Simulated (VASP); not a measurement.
# LiF in VASP: work function with PBE

Aim: the work function of LiF with PBE.

Program: VASP 6.6.1. These are calculated values, not measurements. Logs are shortened: lines on timing, memory, paths and dates and some standing lists are left out, and cuts for length are marked.

## Step 1: The slab as given

The cell holds a slab with vacuum, 8 atoms: a = 2.867 Å, b = 2.867 Å, c = 20.081 Å, α = 90.00°, β = 90.00°, γ = 90.00°.

The cell was built by a generator and needn't be a form met in nature.

## Step 2: Work function, PBE

Input file INCAR:

```
SYSTEM = LiF
ALGO = Normal ; DIPOL = 0.5 0.5 0.500
EDIFF = 1E-6 ; ENCUT = 520
GGA = PE ; IDIPOL = 3
ISIF = 2 ; ISMEAR = 0
KPAR = 2 ; LASPH = .True.
LCHARG = .True. ; LDIPOL = .True.
LREAL = .False. ; LVACPOTAV = .True.
LVHAR = .True. ; LWAVE = .False.
NELM = 60 ; PREC = Accurate
SIGMA = 0.03
```

Input file KPOINTS:

```
k-points
0
Gamma
  9 9 1
  0 0 0
```

Input file POSCAR:

```
LiF                                     
1.0
    2.8666675000      0.0000000000      0.0000000000
    0.0000000000      2.8666675000      0.0000000000
    0.0000000000      0.0000000000     20.0811200000
  Li              F             
     4     4
Direct
     0.0000000000000000    1.0000000000000000    0.3502878042718036
     0.5000000000000000    0.5000000000000000    0.4487627162601575
     0.0000000000000000    0.0000000000000000    0.5512372837398425
     0.5000000000000000    0.5000000000000000    0.6497121957281965
     0.5000000000000000    0.5000000000000000    0.3469143389660686
     0.0000000000000000    1.0000000000000000    0.4494724892810539
     0.5000000000000000    0.5000000000000000    0.5505275107189460
     0.0000000000000000    0.0000000000000000    0.6530856610339315
```

Potentials or basis: VASP PAW PBE potentials, release 64 (Li_sv, F).

On the command line:

```sh
> cat potpaw_PBE.64/Li_sv/POTCAR potpaw_PBE.64/F/POTCAR > POTCAR
> mpirun -np 2 vasp_std > vasp.out
```

OUTCAR:

```text
SYSTEM = LiF
   EDIFF = 1E-6
   ENCUT = 520
   GGA = PE
   ISIF = 2
   ISMEAR = 0
   LASPH = .True.
   LREAL = .False.
   NELM = 60
   PREC = Accurate

 ion  position               nearest neighbor table
   1  0.000  0.000  0.350-   6 1.99   5 2.03   5 2.03   5 2.03   5 2.03
   2  0.500  0.500  0.449-   6 2.03   6 2.03   6 2.03   6 2.03   7 2.04   5 2.05
   3  0.000  0.000  0.551-   7 2.03   7 2.03   7 2.03   7 2.03   6 2.04   8 2.05
   4  0.500  0.500  0.650-   7 1.99   8 2.03   8 2.03   8 2.03   8 2.03
   5  0.500  0.500  0.347-   1 2.03   1 2.03   1 2.03   1 2.03   2 2.05
   6  0.000  0.000  0.449-   1 1.99   2 2.03   2 2.03   2 2.03   2 2.03   3 2.04
   7  0.500  0.500  0.551-   4 1.99   3 2.03   3 2.03   3 2.03   3 2.03   2 2.04
   8  0.000  0.000  0.653-   4 2.03   4 2.03   4 2.03   4 2.03   3 2.05

  LATTYP: Found a simple tetragonal cell.
 ALAT       =     2.8666675000
 C/A-ratio  =     7.0050398241

  Lattice vectors:

 A1 = (   2.8666675000,   0.0000000000,   0.0000000000)
 A2 = (   0.0000000000,   2.8666675000,   0.0000000000)
 A3 = (   0.0000000000,   0.0000000000,  20.0811200000)

Analysis of symmetry for initial positions (statically):
=====================================================================
 Subroutine PRICEL returns:
 Original cell was already a primitive cell.

 Routine SETGRP: Setting up the symmetry group for a
 simple tetragonal supercell.

 Subroutine GETGRP returns: Found 16 space group operations
 (whereof  8 operations were pure point group operations)
 out of a pool of 16 trial point group operations.

The static configuration has the point symmetry C_4v.
 The point group associated with its full space group is D_4h.

Analysis of symmetry for dynamics (positions and initial velocities):
=====================================================================
 Subroutine PRICEL returns:
 Original cell was already a primitive cell.

 Routine SETGRP: Setting up the symmetry group for a
 simple tetragonal supercell.

 Subroutine GETGRP returns: Found 16 space group operations
 (whereof  8 operations were pure point group operations)
 out of a pool of 16 trial point group operations.

The dynamic configuration has the point symmetry C_4v.
 The point group associated with its full space group is D_4h.

 Subroutine INISYM returns: Found 16 space group operations
 (whereof  8 operations are pure point group operations),
 and found     1 'primitive' translations

----------------------------------------------------------------------------------------

                                     Primitive cell

  volume of cell :     165.0223

  direct lattice vectors                    reciprocal lattice vectors
     2.866667500  0.000000000  0.000000000     0.348837108  0.000000000  0.000000000
     0.000000000  2.866667500  0.000000000     0.000000000  0.348837108  0.000000000
     0.000000000  0.000000000 20.081120000     0.000000000  0.000000000  0.049798019

  length of vectors
     2.866667500  2.866667500 20.081120000     0.348837108  0.348837108  0.049798019

  position of ions in fractional coordinates (direct lattice)
     0.000000000  0.000000000  0.350287804
     0.500000000  0.500000000  0.448762716
     0.000000000  0.000000000  0.551237284
     0.500000000  0.500000000  0.649712196
     0.500000000  0.500000000  0.346914339
     0.000000000  0.000000000  0.449472489
     0.500000000  0.500000000  0.550527511
     0.000000000  0.000000000  0.653085661

  ion indices of the primitive-cell ions
   primitive index   ion index
                 1           1
                 2           2
                 3           3
                 4           4
                 5           5
                 6           6
                 7           7
                 8           8

----------------------------------------------------------------------------------------

 KPOINTS: k-points

Automatic generation of k-mesh.
 Grid dimensions read from file:
 generate k-points for:    9    9    1

 Generating k-lattice:

  Cartesian coordinates                     Fractional coordinates (reciprocal lattice)
     0.038759679  0.000000000  0.000000000     0.111111111  0.000000000  0.000000000
     0.000000000  0.038759679  0.000000000     0.000000000  0.111111111  0.000000000
     0.000000000  0.000000000  0.049798019     0.000000000  0.000000000  1.000000000

  Length of vectors
     0.038759679  0.038759679  0.049798019

  Shift w.r.t. Gamma in fractional coordinates (k-lattice)
     0.000000000  0.000000000  0.000000000

 Subroutine IBZKPT returns following result:
 ===========================================

 Found     15 irreducible k-points:

 Following reciprocal coordinates:
            Coordinates               Weight
  0.000000  0.000000  0.000000      1.000000
  0.111111  0.000000  0.000000      4.000000
  0.222222  0.000000  0.000000      4.000000
  0.333333  0.000000  0.000000      4.000000
  0.444444  0.000000  0.000000      4.000000
  0.111111  0.111111  0.000000      4.000000
  0.222222  0.111111  0.000000      8.000000
  0.333333  0.111111  0.000000      8.000000
  0.444444  0.111111  0.000000      8.000000
  0.222222  0.222222  0.000000      4.000000
  0.333333  0.222222  0.000000      8.000000
  0.444444  0.222222  0.000000      8.000000
  0.333333  0.333333  0.000000      4.000000
  0.444444  0.333333  0.000000      8.000000
  0.444444  0.444444  0.000000      4.000000
   k-points           NKPTS =     15   k-points in BZ     NKDIM =     15   number of bands    NBANDS=     25
   number of dos      NEDOS =    301   number of ions     NIONS =      8
   total plane-waves  NPLWV =  86400
   dimension x,y,z NGX =    24 NGY =   24 NGZ =  150
   dimension x,y,z NGXF=    48 NGYF=   48 NGZF=  300
   ions per type =               4   4
   NGX,Y,Z   is equivalent  to a cutoff of  13.92, 13.92, 12.42 a.u.
   NGXF,Y,Z  is equivalent  to a cutoff of  27.84, 27.84, 24.84 a.u.
 SYSTEM =  LiF
   PREC   = accura    normal or accurate (medium, high low for compatibility)
   ISTART =      0    job   : 0-new  1-cont  2-samecut
   ICHARG =      2    charge: 1-file 2-atom 10-const
   ISPIN  =      1    spin polarized calculation?
   LNONCOLLINEAR =      F non collinear calculations
   LSORBIT =      F    spin-orbit coupling
   LASPH  =      T    aspherical Exc in radial PAW
   ENCUT  =  520.0 eV  38.22 Ry    6.18 a.u.   5.33  5.33 37.34*2*pi/ulx,y,z
   NELM   =     60;   NELMIN=  2; NELMDL= -5     # of ELM steps
   EDIFF  = 0.1E-05   stopping-criterion for ELM
   LREAL  =      F    real-space projection
   EDIFFG = 0.1E-04   stopping-criterion for IOM
   NSW    =      0    number of steps for IOM
   IBRION =     -1    ionic relax: 0-MD 1-quasi-New 2-CG
   NFREE  =      0    steps in history (QN), initial steepest desc. (CG)
   ISIF   =      2    stress and relaxation
   ISYM   =      2    0-nonsym 1-usesym 2-fastsym
   POTIM  = 0.5000    time-step for ionic-motion
   TEBEG  =    0.0;   TEEND  =   0.0 temperature during run
   PSTRESS=    0.0 pullay stress
   NELECT =      40.0000    total number of electrons
   NUPDOWN=      -1.0000    fix difference up-down
   EMIN   =  10.00;   EMAX   =-10.00  energy-range for DOS
   EFERMI =   0.00;   METHOD = LEGACY
   ISMEAR =     0;   SIGMA  =   0.03  broadening in eV -4-tet -1-fermi 0-gaus
   EFERMI_NEDOS =   21; number of points for ismear=-14 and -15
   IALGO  =     38    algorithm
   IMIX   =      4    mixing-type and parameters
     AMIX     =   0.40;   BMIX     =  1.00
     AMIX_MAG =   1.60;   BMIX_MAG =  1.00
  volume/ion in A,a.u.               =      20.63       139.20
  Fermi-wavevector in a.u.,A,eV,Ry     =   1.020737  1.928914 14.175972  1.041905
  Thomas-Fermi vector in A             =   2.154323
   LORBIT       =      0    0 simple, 1 ext, 2 COOP (PROOUT), +10 PAW based schemes
   GGA     = PE    functional components
   LHFCALC =     F    Hartree Fock is set to
   AEXX    =    0.0000 exact exchange contribution
   IVDW    =     0    specifies the selected vdW correction
   LEPSILON=     F    determine dielectric tensor
   LRPA    =     F    only Hartree local field effects (RPA)
 non-spin polarized calculation
 Gauss-broadening in eV      SIGMA  =   0.03
  energy-cutoff  :      520.00
  volume of cell :      165.02
 maximum number of plane-waves:      4469
 NGX is ok and might be reduce to    24
   NGX = 11   NGY = 11   NGZ = 75

 number of electron      39.9999956 magnetization

 dipolmoment           0.000000      0.000000     -0.000000 electrons x Angstroem

 Free energy of the ion-electron system (eV)
  ---------------------------------------------------
  ext. energy  EPLUGINS =         0.00000000
  ---------------------------------------------------
  free energy    TOTEN  =       -38.26382493 eV

  energy without entropy =      -38.26382493  energy(sigma->0) =      -38.26382493

 E-fermi :  -4.7586     XC(G=0):  -4.5699

 val. band max:       -4.9854759118   @ k =   0.4444   0.0000   0.0000
 cond. band min:       1.8531115624   @ k =   0.0000   0.0000   0.0000
 fundamental gap:      6.8385874741
 Fermi energy:        -4.7585775468

 k-point     1 :       0.0000    0.0000    0.0000
  band No.  band energies     occupation
      1     -46.2075      2.00000
      2     -46.2065      2.00000
      3     -46.1020      2.00000
      4     -46.0716      2.00000
      5     -24.9887      2.00000
      6     -24.6947      2.00000
[... 17 lines left out ...]
     24       4.2282      0.00000
     25       4.3888      0.00000

 k-point     2 :       0.1111    0.0000    0.0000
  band No.  band energies     occupation
      1     -46.2050      2.00000
      2     -46.2042      2.00000
      3     -46.0993      2.00000
      4     -46.0707      2.00000
      5     -24.9630      2.00000
      6     -24.6827      2.00000
[... 17 lines left out ...]
     24       4.4414      0.00000
     25       4.5651      0.00000
[... 334 lines left out ...]
     24       8.2380      0.00000
     25       8.6395      0.00000

 k-point    15 :       0.4444    0.4444    0.0000
  band No.  band energies     occupation
      1     -46.1722      2.00000
      2     -46.1722      2.00000
      3     -46.0574      2.00000
      4     -46.0565      2.00000
      5     -24.4658      2.00000
      6     -24.4549      2.00000
[... 17 lines left out ...]
     24       9.2067      0.00000
     25       9.5847      0.00000

------------------------ aborting loop because EDIFF is reached ----------------------------------------

  FORCE on cell =-STRESS in cart. coord.  units (eV):
  Direction    XX          YY          ZZ          XY          YZ          ZX
  --------------------------------------------------------------------------------------
  -------------------------------------------------------------------------------------
  Total       -1.4030103     -1.4030103     -0.1559109      0.0000000      0.0000000      0.0000000
  in kB      -13.6216230    -13.6216230     -1.5137168      0.0000000      0.0000000      0.0000000
  external PRESSURE =      -9.5856542 kB  Pullay stress =       0.0000000 kB

 VOLUME and BASIS-vectors are now :
 -----------------------------------------------------------------------------
  energy-cutoff  :      520.00
  volume of cell :      165.02
      direct lattice vectors                 reciprocal lattice vectors
     2.866667500  0.000000000  0.000000000     0.348837108  0.000000000  0.000000000
     0.000000000  2.866667500  0.000000000     0.000000000  0.348837108  0.000000000
     0.000000000  0.000000000 20.081120000     0.000000000  0.000000000  0.049798019

 POSITION                                       TOTAL-FORCE (eV/Angst)
 -----------------------------------------------------------------------------------
      0.00000      0.00000      7.03417        -0.000000      0.000000     -0.003562
      1.43333      1.43333      9.01166        -0.000000     -0.000000     -0.000770
      0.00000      0.00000     11.06946        -0.000000      0.000000      0.000770
      1.43333      1.43333     13.04695        -0.000000     -0.000000      0.003562
      1.43333      1.43333      6.96643        -0.000000     -0.000000     -0.002136
      0.00000      0.00000      9.02591        -0.000000      0.000000     -0.002646
      1.43333      1.43333     11.05521         0.000000     -0.000000      0.002646
      0.00000      0.00000     13.11469        -0.000000      0.000000      0.002136
 -----------------------------------------------------------------------------------
    total drift:                                0.000000     -0.000000     -0.000000

  FREE ENERGIE OF THE ION-ELECTRON SYSTEM (eV)
  ---------------------------------------------------
  free  energy   TOTEN  =       -38.2638249307 eV

  energy  without entropy=      -38.2638249307  energy(sigma->0) =      -38.26382493

 vacuum level on the upper side and lower side of the slab         2.681         2.681
```

Run time: 51 s. Hardware: 2 MPI ranks of Intel Xeon Platinum 8488C (Sapphire Rapids), shared host; peak memory 0.28 GiB.

Results:

```
Free energy                            : -38.2638 eV
Largest force                          : 0.004 eV/Å
Band gap on the k mesh                 : 6.84 eV, indirect (least direct gap 6.94 eV)
Ionisation potential of the upper face : 7.67 eV
```

Forces on the atoms (eV/Å):
```
Li   0.000  0.000 -0.004
Li   0.000  0.000 -0.001
Li   0.000  0.000  0.001
Li   0.000  0.000  0.004
F    0.000  0.000 -0.002
F    0.000  0.000 -0.003
F    0.000  0.000  0.003
F    0.000  0.000  0.002
```

Caveat: the cutoff is under 1.25 times the usual one of these potentials, so pressure, stress and relaxed cells hold a basis-set (Pulay) error. A hybrid or GW would open this gap; PBE tends to underestimate it.
